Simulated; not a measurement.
The calculation used an electronic-structure code, DFT PBE, scalar-relativistic, plane waves, PAW. Settings: cutoff 420 eV, Γ-centred meshes spaced at most about 0.3 Å⁻¹, and about 0.25 Å⁻¹ or finer for metals (2π included), Gaussian smearing. No spin polarisation.

Temperature and zero-point effects are left out.

Question: Which of these relaxed structures of LaLu2N3 is the lowest in energy?
A.

```cif
data_structure
_symmetry_space_group_name_H-M 'P-3m1'
_symmetry_Int_Tables_number 164
_cell_length_a 3.4828
_cell_length_b 3.4828
_cell_length_c 8.6265
_cell_angle_alpha 90.000
_cell_angle_beta 90.000
_cell_angle_gamma 120.000
_cell_volume 90.62
loop_
_atom_site_label
_atom_site_type_symbol
_atom_site_symmetry_multiplicity
_atom_site_Wyckoff_symbol
_atom_site_fract_x
_atom_site_fract_y
_atom_site_fract_z
_atom_site_occupancy
La1 La 1 a 0.00000 0.00000 0.00000 1
Lu1 Lu 2 d 0.66667 0.33333 0.65692 1
N1 N 1 b 0.00000 0.00000 0.50000 1
N2 N 2 d 0.66667 0.33333 0.18693 1
```

B.

```cif
data_structure
_symmetry_space_group_name_H-M 'C2/m'
_symmetry_Int_Tables_number 12
_cell_length_a 6.0631
_cell_length_b 10.5160
_cell_length_c 6.0710
_cell_angle_alpha 90.000
_cell_angle_beta 109.380
_cell_angle_gamma 90.000
_cell_volume 365.15
loop_
_atom_site_label
_atom_site_type_symbol
_atom_site_symmetry_multiplicity
_atom_site_Wyckoff_symbol
_atom_site_fract_x
_atom_site_fract_y
_atom_site_fract_z
_atom_site_occupancy
La1 La 4 g 0.50000 0.33262 0.00000 1
Lu1 Lu 2 c 0.00000 0.00000 0.50000 1
Lu2 Lu 4 h 0.50000 0.16214 0.50000 1
Lu3 Lu 2 b 0.50000 0.00000 0.00000 1
N1 N 8 j 0.74725 0.15904 0.26427 1
N2 N 4 i 0.73109 0.00000 0.73745 1
```

C.

```cif
data_structure
_symmetry_space_group_name_H-M 'C2/c'
_symmetry_Int_Tables_number 15
_cell_length_a 6.1024
_cell_length_b 10.5348
_cell_length_c 6.0327
_cell_angle_alpha 90.000
_cell_angle_beta 109.172
_cell_angle_gamma 90.000
_cell_volume 366.31
loop_
_atom_site_label
_atom_site_type_symbol
_atom_site_symmetry_multiplicity
_atom_site_Wyckoff_symbol
_atom_site_fract_x
_atom_site_fract_y
_atom_site_fract_z
_atom_site_occupancy
La1 La 4 e 0.50000 0.41814 0.25000 1
Lu1 Lu 4 e 0.50000 0.08517 0.25000 1
Lu2 Lu 4 e 0.50000 0.75587 0.25000 1
N1 N 8 f 0.72704 0.90973 0.49844 1
N2 N 4 c 0.25000 0.75000 0.50000 1
```

Answer: A. The next of these, B, lies 13 meV/atom higher. Forms: A P-3m1; B C2/m; C C2/c. Counting N atoms around La and Lu (those within 1.25 times the shortest such distance or 1.15 times the sum of covalent radii, 1.27 where that leaves under three): A has La 6, Lu 6; B has La 6, Lu 6; C has La 6, Lu 6. All come from invented guesses.

For metals, differences of a few meV/atom aren't resolved. Cells relaxed within their symmetry can be saddle points. Some candidate types were left out of the draw beforehand, so a known form may be missing.
